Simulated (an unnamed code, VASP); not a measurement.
# HfN (HfN strained to the junction's net) in two plane-wave programs

One calculation is typed for both programs; each brings its own data sets. How far apart do they land? The cell is generated by rule, not measured, and may not be a known phase. The structure shown is the end of the unnamed-code relaxation below.

Method: plane waves, with VASP 6.6.1 beside it; PBE, in the unnamed code.

## (1) Starting point

It takes space group R-3m (No. 166, trigonal). Conventional cell: a = 3.150 Å, b = 3.150 Å, c = 8.025 Å, α = 90.00°, β = 90.00°, γ = 120.00°. Nearest to Hf lie 6 N at 2.26 Å. N has 6 Hf at 2.26 Å nearest. Farther neighbours and most contacts between anions are not listed.

## (2) the unnamed code: relaxation, PBE

The unnamed code runs on its default PAW (the set named soft_2) files.

This run makes the geometry at which the two programs are then compared.

Contents of input.yaml:

```yaml
crystal:
  lattice:
    - [3.15, 0.0, 0.0]
    - [-1.575, 2.7279800219, 0.0]
    - [0.0, 0.0, 7.9373983863]
  atoms:
    - { symbol: Hf, position: [0.0, 0.0, 0.0] }
    - { symbol: "N", position: [0.3333333333, 0.6666666667, 0.1666666667] }
    - { symbol: Hf, position: [0.6666666667, 0.3333333333, 0.3333333333] }
    - { symbol: "N", position: [0.0, 0.0, 0.5] }
    - { symbol: Hf, position: [0.3333333333, 0.6666666667, 0.6666666667] }
    - { symbol: "N", position: [0.6666666667, 0.3333333333, 0.8333333333] }
kpoints:
  mp_grid: { grid: [12, 12, 4] }
scf:
  occupations: { method: fermi_dirac, width: 0.1 }
  max_iter: 150
hamiltonian:
  xc: pbe
relax:
  f_tol: 0.01
  max_steps: 40
  cell: { fix: [a, b, angles] }
```

Command:

```sh
> dft run input.yaml --threads 4 --pin off --max-ram 10240MiB --backend cpu --events-out ev --progress --plain --runs-dir out
```

Numbers of over 12 decimals in the logs are rounded to 6 here.

Output:

```text
Engine: dft, aarch64-unknown-linux-gnu
Pseudopotentials: kind: paw
Pseudopotential: Hf, paw, valence charge 26, recommended cutoff 420 eV (normal), Hf.paw
Pseudopotential: N, paw, valence charge 5, recommended cutoff 420 eV (normal), N.paw
Functional definition: PBE
  parameter kappa = 0.804
  parameter beta = 0.066725
  exchange = pbe_x(kappa = kappa, mu = beta*pi^2/3)
  correlation = pbe_c(beta = beta)
Crystal: 6 atoms, lattice volume = 68.207 Å³
Basis set: ecut = 420 eV, 1299 PW (Γ), exchange–correlation on 48×48×108 points (8 copies of the dense FFT grid, shifted against one another)
Bands: 56, of which v1, the nominal top of the filled ones, is band 47 counted from 1 (46 counted from 0)
Symmetry: 36 space group operations
Space group: R-3m (ITA 166), of the structure as read, at distance tolerance 4.1e-5 Å
k-points: 69 of 576
Non-local potential: Hf, projectors of the file, l = 0: 3, l = 1: 2, l = 2: 2, l = 3: 3
Non-local potential: N, projectors of the file, l = 0: 2, l = 1: 2, l = 2: 1
PAW form: soft (Blöchl's): semilocal exchange-correlation on the pseudo side does not see the compensation charge
PAW one-centre angular grid: Hf, 590 points (default); XC on 64 Gauss nodes
PAW one-centre angular grid: N, 110 points (default); XC on 64 Gauss nodes
Initial density: superposition of atomic densities (neutral atoms: chi_scale 0, normalization atom), corrected by the library's trained network
Initial wavefunctions: pseudopotential atomic-orbital guess
Functional: x = pbe(κ = 0.804, μ = 0.219515), c = pbe(β = 0.066725)
SCF iter   1: F=—  HF=-48326.008783 eV  |F-HF|=—  |Δ(HF+E_count)|=         —  Δρ=5.34e-3  dr2=2.30e-2  ethr=1.77e-3  ⟨swp⟩=5.0  Hψ=11653  notcnv=0  defer=2
preconditioner: auto → Kerker (q_TF=auto, 2.873 Å⁻¹)  [metal: Δε(μ)=0.013 eV  Ē_g=18.168 eV  σ=0.100 eV  W_gap=0.03  n_scr=36 (ndim 8)  ℏωp=41.9 eV  f_vac=0.000  D(μ)=1.71/eV (n_scr^D=4)]
SCF iter   2: F=—  HF=-48326.003243 eV  |F-HF|=—  |Δ(HF+E_count)|=   5.54e-3  Δρ=1.44e-3  dr2=1.19e-3  ethr=2.48e-5  ⟨swp⟩=2.0  Hψ=6741  notcnv=0  defer=6
SCF iter   3: F=—  HF=-48326.002814 eV  |F-HF|=—  |Δ(HF+E_count)|=   4.29e-4  Δρ=7.66e-4  dr2=2.50e-4  ethr=1.28e-6  ⟨swp⟩=2.0  Hψ=5984  notcnv=0  defer=6
SCF iter   4: F=—  HF=-48326.002763 eV  |F-HF|=—  |Δ(HF+E_count)|=   5.13e-5  Δρ=3.45e-4  dr2=3.31e-5  ethr=2.69e-7  ⟨swp⟩=2.0  Hψ=6968  notcnv=0  defer=6
SCF iter   5: F=—  HF=-48326.002737 eV  |F-HF|=—  |Δ(HF+E_count)|=   2.52e-5  Δρ=6.70e-5  dr2=1.16e-6  ethr=3.56e-8  ⟨swp⟩=2.2  Hψ=6360  notcnv=0  defer=6
SCF iter   6: F=—  HF=-48326.002737 eV  |F-HF|=—  |Δ(HF+E_count)|=   2.86e-7  Δρ=1.19e-5  dr2=5.96e-8  ethr=1.08e-10  ⟨swp⟩=6.0  Hψ=17509  notcnv=0
SCF iter   7: F=-48326.002737 eV  HF=-48326.002737 eV  |F-HF|=2.59e-9  |Δ(HF+E_count)|=   6.01e-9  Δρ=2.65e-6  dr2=2.92e-9  ethr=6.40e-11  ⟨swp⟩=4.5  Hψ=14180  notcnv=0
SCF 1 converged in 7 iterations: F = -48326.002737 eV  dr2 = 2.92e-9
  greatest PAW one-centre occupation: 0.998 electrons in one spin orbital (limit 2), on the Hf atom at site 4 (counted from 0), in its partial waves of l = 0
relax step   1: F+E_penalty+E_count = -48326.00273715 eV  Δ(F+E_penalty+E_count) = +0.000e0 eV  max|allowed force component| = 1.268e-27 eV/Å  Δτ_max = 0.0000 Å  P = +9.609 GPa  Ω = 68.207 Å³  fix = [a, b, alpha, beta, gamma]  reactions: a +11.930, b +11.930 GPa  (7 SCF iters, dr2 threshold 1.00e-7 eV, accepted)
[...]
relax step   4: F+E_penalty+E_count = -48326.01182146 eV  Δ(F+E_penalty+E_count) = -4.139e-5 eV  max|allowed force component| = 1.258e-28 eV/Å  Δτ_max = 0.0000 Å  P = +6.390 GPa  Ω = 68.950 Å³  energy of the carried Pulay correction = -2.348e-3 eV  fix = [a, b, alpha, beta, gamma]  reactions: a +9.583, b +9.583 GPa  (5 SCF iters, dr2 threshold 1.54e-8 eV, accepted)
[...]
relax step   5: F+E_penalty+E_count = -48326.01429962 eV  Δ(F+E_penalty+E_count) = -2.478e-3 eV  max|allowed force component| = 8.041e-29 eV/Å  Δτ_max = 0.0000 Å  P = +6.434 GPa  Ω = 68.950 Å³  fix = [a, b, alpha, beta, gamma]  reactions: a +9.606, b +9.606 GPa  stress off target by 9.10e-2 GPa on what of the cell is left free  SCF on the basis re-selected at this cell (its energy is not comparable with the rows above)  (6 SCF iters)
[...]
relax step   6: F+E_penalty+E_count = -48326.01426164 eV  Δ(F+E_penalty+E_count) = +3.799e-5 eV  max|allowed force component| = 1.303e-27 eV/Å  Δτ_max = 0.0000 Å  P = +6.377 GPa  Ω = 68.963 Å³  energy of the carried Pulay correction = -4.196e-5 eV  fix = [a, b, alpha, beta, gamma]  reactions: a +9.565, b +9.565 GPa  (4 SCF iters, dr2 threshold 2.07e-8 eV, accepted)
[...]
relax step   7: F+E_penalty+E_count = -48326.01427184 eV  Δ(F+E_penalty+E_count) = -1.020e-5 eV  max|allowed force component| = 1.646e-28 eV/Å  Δτ_max = 0.0000 Å  P = +6.378 GPa  Ω = 68.963 Å³  fix = [a, b, alpha, beta, gamma]  reactions: a +9.565, b +9.565 GPa  stress off target by 4.29e-3 GPa on what of the cell is left free  SCF on the basis re-selected at this cell (its energy is not comparable with the rows above)  (5 SCF iters)
basis re-selected at this cell: Δ(F+E_penalty+E_count) = -1.020e-5 eV, ΔP = +0.001 GPa vs the last step (what re-selecting the basis moved, of the pressure what is left beyond the Pulay correction that the steps carried, after the strain that the cell walked since its last selection, with what the two solves' SCF thresholds leave and, on support functions, any second-order correction that the steps lacked; it is no m [...]
SCF converged after 5 iterations
Free energy (F): -48326.014272 eV
Harris-Foulkes:  -48326.014272 eV  (|F-HF|=2.91e-11)
Internal energy: -48325.958053 eV  (E = F + TS)
E sigma→0 (E₀):  -48325.986162 eV
Entropy (-TS):   -0.056219 eV (-9.370 meV/atom)
Fermi energy:    23.933525 eV
--- Per-component energies (eV) ---
  E_band       = 553.683436
  E_kinetic    = 1672.712433
  E_local      = -14135.604760  (includes V_loc(G=0)·N_el)
  E_nonlocal   = -3595.047408
  E_hartree    = 6717.401069
  E_xc         = -1085.784191
  E_vxc        = -1035.675292  (∫ρ·V_xc dr)
  E_paw        = -21164.658454  (= ΣΔE_a)
  E_vpaw       = 4212.496223  (= ΣTr[D̂ρ^β])
  E_aug_tail   = 0.000289  (compensation charges beyond the density's cutoff)
  E_ewald      = -16734.977030
  E_smearing   = -0.056219  (= −TS)
  E_closure    = 0.000000  (closes the sum)
  Σ components = -48326.014272   (vs F -48326.014272, Δ=0.00e0)
--- Forces (eV/Å), atoms counted from 1 ---
  atom   1  Hf    -0.00000000    -0.00000000     0.00000000
  atom   2  N      0.00000000     0.00000000     0.00000000
  atom   3  Hf     0.00000000     0.00000000     0.00000000
  atom   4  N     -0.00000000     0.00000000     0.00000000
  atom   5  Hf     0.00000000     0.00000000     0.00000000
  atom   6  N      0.00000000    -0.00000000     0.00000000
  max |Σ_I F_I| component: 2.58e-28 eV/Å
--- Stress (GPa, compression-positive) ---
        9.565006       0.000000      -0.000000
       -0.000000       9.565006       0.000000
        0.000000       0.000000       0.004286
  P = ⅓ Tr σ = 6.3781 GPa (63.781 kbar)
--- Relaxed structure (5 steps of the walk, 5 accepted, 2 SCFs on fresh bases) ---
  F+E_penalty+E_count = -48326.01427184 eV   max|allowed force component| = 1.646e-28 eV/Å   (the final SCF, on the basis selected at the relaxed cell)
  cell:  # Å, volume = 68.9633 Å³
    - [3.150000, 0, 0]
    - [-1.575000, 2.727980, 0]
    - [0, 0, 8.025388]
  atoms:
    - { symbol: Hf, position: [0, 0, 0] }
    - { symbol: N, position: [0.333333, 0.666667, 0.166667] }
    - { symbol: Hf, position: [0.666667, 0.333333, 0.333333] }
    - { symbol: N, position: [0, 0, 0.5] }
    - { symbol: Hf, position: [0.333333, 0.666667, 0.666667] }
    - { symbol: N, position: [0.666667, 0.333333, 0.833333] }
```

Run time: 24 s. Hardware: 4 threads of Arm Neoverse V1, shared host; peak memory 0.55 GiB.

## (3) VASP: single point, PBE

The same cell, functional, mesh and smearing now go to VASP, with its own data sets.

Lines of VASP's logs that name or quote its potential files are left out.

Contents of INCAR:

```
SYSTEM = HfN
PREC = Accurate
ENCUT = 600
EDIFF = 1E-06
NELM = 120
ISMEAR = -1
SIGMA = 0.1
LREAL = .FALSE.
ALGO = Normal
GGA = PE
NBANDS = 28
LASPH = .TRUE.
LORBIT = 11
LWAVE = .FALSE.
LCHARG = .FALSE.
ISIF = 2
GGA_COMPAT = .FALSE.
KPAR = 2
```

Contents of POSCAR:

```
HfN
1.0
    3.1500000000      0.0000000000      0.0000000000
   -1.5750000000      2.7279800219      0.0000000000
    0.0000000000      0.0000000000      8.0253880571
Hf N
3 3
Direct
    0.0000000000      1.0000000000      1.0000000000
    0.6666666667      0.3333333333      0.3333333333
    0.3333333333      0.6666666667      0.6666666667
    0.3333333333      0.6666666667      0.1666666667
    0.0000000000      1.0000000000      0.5000000000
    0.6666666667      0.3333333333      0.8333333333
```

Contents of KPOINTS:

```
Automatic mesh
0
Gamma
12 12 4
0 0 0
```

Potentials, in the order of the species: Hf_pv and N (PBE family, release 64).

Command:

```sh
> mpirun -np 2 vasp_std
```

Output:

```text
[banner, memory and clock lines left out]
running    2 mpi-ranks, on    1 nodes
 distrk:  each k-point on    1 cores,    2 groups
 distr:  one band on    1 cores,    1 groups

 POSCAR found type information on POSCAR HfN
 POSCAR found :  2 types and       6 ions
 LDA part: xc-table for (Slater+PW92), standard interpolation
 POSCAR, INCAR and KPOINTS ok, starting setup
 FFT: planning ... GRIDC
 FFT: planning ... GRID_SOFT
 FFT: planning ... GRID
 WAVECAR not read
 entering main loop
       N       E                     dE             d eps       ncg     rms          rms(c)
DAV:   1     0.242833910412E+03    0.24283E+03   -0.27266E+04  3872   0.177E+03
DAV:   2    -0.596531063159E+02   -0.30249E+03   -0.29416E+03  4876   0.419E+02
DAV:   3    -0.740365285394E+02   -0.14383E+02   -0.14171E+02  4920   0.799E+01
DAV:   4    -0.742462590142E+02   -0.20973E+00   -0.20715E+00  5024   0.953E+00
DAV:   5    -0.742487005390E+02   -0.24415E-02   -0.24339E-02  4920   0.832E-01    0.853E+01
DAV:   6    -0.653999489633E+02    0.88488E+01   -0.53292E+01  4476   0.344E+01    0.695E+01
DAV:   7    -0.652988377063E+02    0.10111E+00   -0.40941E+00  4400   0.115E+01    0.265E+01
DAV:   8    -0.652562706730E+02    0.42567E-01   -0.22056E-01  5052   0.276E+00    0.379E+00
DAV:   9    -0.652471633161E+02    0.91074E-02   -0.62834E-02  4516   0.137E+00    0.344E+00
DAV:  10    -0.652454522039E+02    0.17111E-02   -0.11102E-02  4628   0.595E-01    0.354E-01
DAV:  11    -0.652454467475E+02    0.54564E-05   -0.67327E-04  4672   0.165E-01    0.269E-01
DAV:  12    -0.652454352438E+02    0.11504E-04   -0.64697E-05  4808   0.438E-02    0.855E-02
DAV:  13    -0.652454366142E+02   -0.13704E-05   -0.27006E-06  3956   0.111E-02    0.114E-02
DAV:  14    -0.652454366355E+02   -0.21355E-07   -0.60097E-08  2732   0.200E-03
   1 F= -.65245437E+02 E0= -.65217504E+02  d E =-.558656E-01
```

Parts of OUTCAR (step 3):

```text
ion  position               nearest neighbor table
   1  0.000  0.000  0.000-   4 2.26   6 2.26   4 2.26   6 2.26   6 2.26   4 2.26   2 3.23   3 3.23
                             3 3.23   2 3.23   3 3.23   2 3.23
   2  0.667  0.333  0.333-   4 2.26   4 2.26   4 2.26   5 2.26   5 2.26   5 2.26   1 3.23   1 3.23
                             1 3.23   3 3.23   3 3.23   3 3.23
   3  0.333  0.667  0.667-   6 2.26   6 2.26   6 2.26   5 2.26   5 2.26   5 2.26   1 3.23   1 3.23
                             1 3.23   2 3.23   2 3.23   2 3.23
   4  0.333  0.667  0.167-   2 2.26   2 2.26   2 2.26   1 2.26   1 2.26   1 2.26
   5  0.000  0.000  0.500-   2 2.26   3 2.26   3 2.26   2 2.26   2 2.26   3 2.26
   6  0.667  0.333  0.833-   3 2.26   3 2.26   3 2.26   1 2.26   1 2.26   1 2.26

  LATTYP: Found a hexagonal cell.
 ALAT       =     3.1500000000
 C/A-ratio  =     2.5477422403

 Subroutine GETGRP returns: Found 12 space group operations
 (whereof 12 operations were pure point group operations)

The static configuration has the point symmetry D_3d.

 Found     69 irreducible k-points:

   k-points           NKPTS =     69   k-points in BZ     NKDIM =     69   number of bands    NBANDS=     28

   dimension x,y,z NGX =    28 NGY =   28 NGZ =   64
   dimension x,y,z NGXF=    56 NGYF=   56 NGZF=  128

   ENCUT  =  600.0 eV  44.10 Ry    6.64 a.u.   6.29  6.29 16.03*2*pi/ulx,y,z

   NELECT =      45.0000    total number of electrons

 k-points in reciprocal lattice and weights: Automatic mesh
   0.00000000  0.00000000  0.00000000       0.002
   0.08333333 -0.00000000  0.00000000       0.010
   0.16666667 -0.00000000  0.00000000       0.010
   0.25000000 -0.00000000  0.00000000       0.010
   0.33333333  0.00000000  0.00000000       0.010
   0.41666667 -0.00000000  0.00000000       0.010
   0.50000000 -0.00000000  0.00000000       0.005
   0.08333333  0.08333333  0.00000000       0.010
   0.16666667  0.08333333  0.00000000       0.021
[...]
0.33333333  0.25000000  0.50000000       0.021
   0.33333333  0.33333333  0.50000000       0.003

 average (electrostatic) potential at core
       1 -34.6648       2 -34.6647       3 -34.6647       4 -61.5336       5 -61.5336
       6 -61.5336

 E-fermi :   8.3724

 k-point     1 :       0.0000    0.0000    0.0000
  band No.  band energies     occupation
    ...
     20       5.4612      2.00000
     21       5.4612      2.00000
     22       7.6128      1.99900
     23       8.2506      1.54325
     24       8.2506      1.54325
     25       9.7993      0.00000
     26       9.7993      0.00000
     27      10.3009      0.00000
     28      10.4148      0.00000

 k-point     2 :       0.0833   -0.0000    0.0000
  band No.  band energies     occupation
    ...
     19       4.7190      2.00000
     20       4.9595      2.00000
     21       5.1900      2.00000
     22       7.7766      1.99484
     23       8.3030      1.33379
     24       8.5502      0.28895
     25       9.0730      0.00181
     26       9.6374      0.00001
     27      10.3696      0.00000
     28      10.6271      0.00000

 k-point     3 :       0.1667   -0.0000    0.0000
  band No.  band energies     occupation
    ...
     19       3.5655      2.00000
     20       4.2344      2.00000
     21       4.6119      2.00000
     22       7.9040      1.98168
     23       7.9171      1.97915
     24       8.7184      0.06091
     25       9.2918      0.00020
     26       9.8551      0.00000
     27      10.3445      0.00000
     28      11.3992      0.00000

  Total        3.0563911      3.0563911     -1.1131762      0.0000000      0.0000000      0.0000000
  in kB       71.0070917     71.0070917    -25.8616780      0.0000000      0.0000000      0.0000000
  external PRESSURE =      38.7175018 kB  Pullay stress =       0.0000000 kB

  energy-cutoff  :      600.00
  volume of cell :       68.96
      direct lattice vectors                 reciprocal lattice vectors
     3.150000000  0.000000000  0.000000000     0.317460317  0.183285800  0.000000000
    -1.575000000  2.727980022  0.000000000     0.000000000  0.366571599  0.000000000
     0.000000000  0.000000000  8.025388057     0.000000000  0.000000000  0.124604567

 POSITION                                       TOTAL-FORCE (eV/Angst)
 -----------------------------------------------------------------------------------
      0.00000      0.00000      0.00000         0.000000     -0.000000     -0.000000
      1.57500      0.90933      2.67513        -0.000000     -0.000000     -0.000000
     -0.00000      1.81865      5.35026         0.000000      0.000000      0.000000
     -0.00000      1.81865      1.33756        -0.000000      0.000000      0.000000
      0.00000      0.00000      4.01269         0.000000     -0.000000     -0.000000
      1.57500      0.90933      6.68782        -0.000000     -0.000000     -0.000000
 -----------------------------------------------------------------------------------
    total drift:                               -0.000000      0.000000      0.000000

  FREE ENERGIE OF THE ION-ELECTRON SYSTEM (eV)
  ---------------------------------------------------
  free  energy   TOTEN  =       -65.2454366355 eV

  energy  without entropy=      -65.1895710163  energy(sigma->0) =      -65.21750383

 total charge
# of ion       s       p       d       tot
------------------------------------------
    1        0.293   6.574   1.766   8.633
    2        0.293   6.574   1.766   8.633
    3        0.293   6.574   1.766   8.633
    4        1.232   2.505   0.000   3.737
    5        1.232   2.505   0.000   3.737
    6        1.232   2.505   0.000   3.737
--------------------------------------------------
tot          4.574  27.236   5.298  37.108

[... 3 further parts left out ...]
```

This run has no spin polarisation. Its electron count is odd, so without a moment it is a metal by construction.

## (4) Side by side

Known differences besides the potentials themselves: the data sets hold 93 valence electrons in the unnamed code (on its default PAW (the set named soft_2) files) and 45 in VASP; the cutoff is 420 eV in the unnamed code and 600 eV in VASP; the unnamed code's pressure holds a Pulay correction, VASP's none. Total energies have different zeros and are not compared.

Compared:

```
      quantity  unnamed  VASP  difference
pressure (GPa)    6.38  3.87       +2.51
```

## (5) What the set-up changes

Further runs change the set-up of one program: the unnamed code's method, potentials or start, or VASP's data sets, cutoff or form of LDA. The table gives that difference for each run.

```
                                run  pressure (GPa)
                           as above             2.5
VASP with the data sets Hf_sv and N             1.8
```

## (6) Summary of results

```
difference in pressure (single point, PBE) : 2.5 GPa
```

**Reading.** The difference in pressure is 2.5 GPa (single point, PBE), beyond the 1 GPa picked in this series as the mark of a large difference. The data sets hold unlike numbers of valence electrons (93 in the unnamed code and 45 in VASP), so part of the differences may come from the potentials. Single point, PBE, VASP with the data sets Hf_sv and N: the difference in pressure goes from 2.5 to 1.8 GPa. Such differences can come from data sets, numerical settings and the points named under the comparisons, not from the functional's error against experiment.

[Lines on the potential files, build, host, timing and source positions are cut from VASP's logs without a mark.]

[Logs are printed without paths, hosts, clocks, repeated set-up lines and the standing remarks that a program may print on its own settings, such as how far it seeks lower states.]

[Hosts, paths, dates, database ids (printed as entryN), source tags and the programs' standing remarks are cut or masked in the printed files.]

[VASP runs that did not converge can be left out without a line of their own.]
